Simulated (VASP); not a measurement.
Crystal: CdCl2.

```
CELL_PARAMETERS angstrom
0.00000 2.95064 2.95064
2.95064 0.00000 2.95064
2.95064 2.95064 0.00000
ATOMIC_POSITIONS crystal
Cd 0.00000 0.00000 0.00000
Cl 0.25000 0.25000 0.25000
Cl 0.75000 0.75000 0.75000
```

The cell comes from a database or a generator and needn't be the stable form of this composition.

The cell isn't the ideal one: cell and atoms relaxed from a first guess.

| Quantity | Value |
| --- | --- |
| Program | VASP 6.6.1 |
| Task | relaxation of cell and atoms |
| Functional | PBE |
| Potentials or basis | VASP PAW PBE potentials, release 64 (Cd, Cl) |
| Cutoff | 600 eV |
| k mesh | 11 × 11 × 11 |
| Occupations | fermi-dirac, width 0.03 eV |
| Spin | no spin polarisation |

At the start: pressure 36.4 GPa; volume 17.13 Å³/atom.

Question: Where does the relaxation end?

Answer: Over 5 steps the energy falls by 558.2 meV/atom and the volume is 23.89 Å³/atom (+39.5 %); space group Fm-3m (No. 225, to 0.05 Å).

Step by step:
```tsv
step	energy change (eV)	largest force (eV/Å)	pressure (GPa)	volume (Å³)
1	0.0000	0.0000	36.36	51.38
2	-1.3629	0.0000	-5.81	86.04
3	-1.6741	0.0000	0.38	71.12
4	-1.6746	0.0000	-0.12	71.84
5	-1.6747	0.0000	0.00	71.66
```

Final structure:
```xyz
3
Lattice="0.0000 3.2968 3.2968 3.2968 0.0000 3.2968 3.2968 3.2968 0.0000" Properties=species:S:1:pos:R:3 pbc="T T T"
Cd    0.0000    0.0000    0.0000
Cl    1.6484    1.6484    1.6484
Cl    4.9452    4.9452    4.9452
```

Caveat: the volume moved by over 15 % at a fixed basis, so the end points are rough.

The PBE cell relaxation behind this (3 atoms in its input) needed 2 min on one MPI rank of Intel Xeon 6975P-C (Granite Rapids). Launch command: `mpirun -np 1 vasp_std > vasp.out`. The host was shared, so the time is rough.
